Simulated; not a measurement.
Relaxing Te3Pt2

Computed with DFT PBE, scalar-relativistic, plane waves, PAW. Cutoff 420 eV, Γ-centred k mesh, Gaussian smearing, no spin polarisation in the final step.

This is the end of a relaxation of cell and atoms.

```xyz
5
Lattice="2.0177 1.1649 8.6047 -2.0177 1.1649 8.6047 0.0000 -2.3298 8.6047" Properties=species:S:1:pos:R:3 pbc="T T T"
Te    0.0000    0.0000    0.0000
Te    0.0000    0.0000    5.6066
Te    0.0000    0.0000   20.2077
Pt    0.0000    0.0000   10.3156
Pt    0.0000    0.0000   15.4987
```

Energies over the elements count from the elements' standard structures at the same level, with no empirical corrections.

(1) What space group does it have?

(2) What is its formation energy per atom?

(3) Is it a metal?

## Answers

(1) R-3m (No. 166). Conventional cell: a = 4.035 Å, c = 25.814 Å. Te on Wyckoff site a (1 atom of the primitive cell) is coordinated by 6 Pt at 2.89 Å; around Te on Wyckoff site c (2 atoms of the primitive cell) lie 3 Pt at 2.66 Å; Pt is coordinated by 3 Te at 2.66 Å and 3 Te at 2.89 Å.

(2) -0.27 eV/atom.

(3) Yes, bands cross the Fermi level on the 12×12×12 mesh.

The final run used a 12×12×12 mesh on its 5-atom cell and 0.10 eV smearing. For metals, differences of a few meV/atom aren't resolved. Spin–orbit coupling is left out. The cell came from a trial start, so Te3Pt2 may not exist in this structure.

Cost: 5 timed runs behind this needed 4.2 s to 4.4 min of wall time each (median 10 s), on one thread (processor not recorded). For example: PBE single point, 7.6 s; PBE cell relaxation (2 runs), 60 s to 4.4 min each. The times give a sense of scale, and aren't a controlled comparison. The program was a development build.
